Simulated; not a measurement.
A generator proposed this cell of TaBrF₄.

```xyz
6
Lattice="0.0000 3.5359 3.5359 3.5359 0.0000 3.5359 3.5359 3.5359 0.0000" Properties=species:S:1:pos:R:3 pbc="T T T"
Ta    3.5359    3.5359    3.5359
Br    5.3038    5.3038    5.3038
F     2.6439    2.6439    0.8920
F     0.8920    2.6439    2.6439
F     0.8920    0.8920    0.8920
F     2.6439    0.8920    2.6439
```

Computed with DFT PBE, scalar-relativistic, plane waves, PAW. Settings: cutoff 420 eV, Γ-centred mesh 4×4×4 on the computed 6-atom cell, Gaussian smearing of 0.10 eV; no spin polarisation.

Energies over the elements count from the elements' standard structures at the same level (F₂ as a molecule), with no fitted energy shifts. The references include crystalline Br.

Question: Estimate its pressure, forces and energy as it stands.

Answer: The pressure is -21.5 GPa (it wants to contract), the largest force is 0.14 eV/Å, and the energy is −0.45 eV/atom against the elements. The shortest distance is 2.48 Å.

Question: How much does it gain on relaxing, and where does it end?

Answer: Relaxing gains about 0.34 eV/atom in 12 ionic steps and ends at −0.795 eV/atom on the finer mesh. The symmetry stays F-43m (No. 216). The volume per atom shrinks by 25.7 %, from 14.7 to 10.9 Å³. The shortest distance goes from 2.48 Å (F–F) to 2.24 Å (F–F). Conventional cell: a = 6.405 Å. Around Ta lie 12 F at 2.65 Å and 4 Br at 2.77 Å; around Br lie 12 F at 2.66 Å and 4 Ta at 2.77 Å; F has 6 F at 2.24–2.29 Å, 3 Ta at 2.65 Å and 3 Br at 2.66 Å.

The last run used a 10×10×10 mesh for its 6-atom cell and Gaussian smearing of 0.01 eV. These runs have no spin–orbit coupling, which can matter for Ta. The reference form of Br is held partly by dispersion forces, which this level lacks. The relaxation can't lower the symmetry of the start. Symmetry constrained the relaxation, so the result can be a saddle point. Another cell of TaBrF4 relaxed alike, in P4/mmm, lies 1.52 eV/atom lower, so this cell isn't the stable form at this level.

Wall time of the runs with 6 atoms in the input, where recorded: PBE single point, 1.9 s; PBE cell relaxation (4 runs), 5.9 s to 2.1 min each. They ran on one thread of Intel Xeon Platinum 8488C (Sapphire Rapids). Launch command: `dft run input.yaml --threads 1 --pin off --max-ram 2560MiB --backend cpu --events-out ev --progress --plain --runs-dir out`. The times give a sense of scale, and aren't a controlled comparison. The hosts were shared with other jobs. The program was a development build.
